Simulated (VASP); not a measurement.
A run of VASP 6.6.1 is set up as follows.

File INCAR:

```
SYSTEM = PtSe2
ALGO     = Normal         ! electronic algorithm
EDIFF    = 1E-7           ! SCF threshold, eV
EDIFFG   = -0.005         ! ionic threshold
ENCUT    = 600            ! plane-wave cutoff, eV
GGA      = CA             ! functional
IBRION   = 2              ! ionic algorithm
ISIF     = 3              ! what is computed and relaxed
ISMEAR   = 0              ! smearing method
LASPH    = .True.         ! aspherical terms in the spheres
LATTICE_CONSTRAINTS= .TRUE. .TRUE. .FALSE.
LCHARG   = .False.        ! write CHGCAR
LREAL    = .False.        ! projectors in reciprocal space
LWAVE    = .False.        ! write WAVECAR
NELM     = 80             ! most SCF steps
NSW      = 90             ! ionic steps
PREC     = Accurate       ! precision mode
SIGMA    = 0.03           ! smearing width, eV
```

The input KPOINTS:

```
k-points
0
Gamma
  12 12 1
  0 0 0
```

The input POSCAR:

```
PtSe2                                   
1.0
    3.5512446633      0.0000000000      0.0000000000
   -1.7756223317      3.0754680932      0.0000000000
    0.0000000000      0.0000000000     21.1145639800
  Pt              Se            
     1     2
Direct
     0.0000000000000000    0.0000000000000000    0.5000000000000000
     0.3333333300000021    0.6666666699999979    0.5691988607859538
     0.3333333300000021    0.6666666699999979    0.4308011392140464
```

Potentials or basis: VASP PAW LDA potentials, release 64 (Pt, Se).

Run with:

```bash
$ cat potpaw_LDA.64/Pt/POTCAR potpaw_LDA.64/Se/POTCAR > POTCAR
$ mpirun -np 1 vasp_std > vasp.out
```

Q: Predict the space group after relaxing (to 0.05 Å).

A: P-6m2 (No. 187).

Q: Predict the band gap on the k mesh.

A: None (metal or under the smearing width).

Final structure:
```cif
data_structure
_symmetry_space_group_name_H-M 'P 1'
_symmetry_Int_Tables_number 1
_cell_length_a 3.5534
_cell_length_b 3.5534
_cell_length_c 21.1146
_cell_angle_alpha 90.000
_cell_angle_beta 90.000
_cell_angle_gamma 120.000
_cell_volume 230.89
loop_
_atom_site_label
_atom_site_type_symbol
_atom_site_fract_x
_atom_site_fract_y
_atom_site_fract_z
_atom_site_occupancy
Pt1 Pt 0.00000 0.00000 0.50000 1
Se1 Se 0.33333 0.66667 0.56914 1
Se2 Se 0.33333 0.66667 0.43086 1
```

Spin-orbit coupling is left out, which matters for the levels of Pt.

Run time: the LDA cell relaxation behind this (3 atoms in its input) took 2.8 min of wall time on one MPI rank of AMD EPYC 9R14 (Zen 4). The host was shared with other jobs.
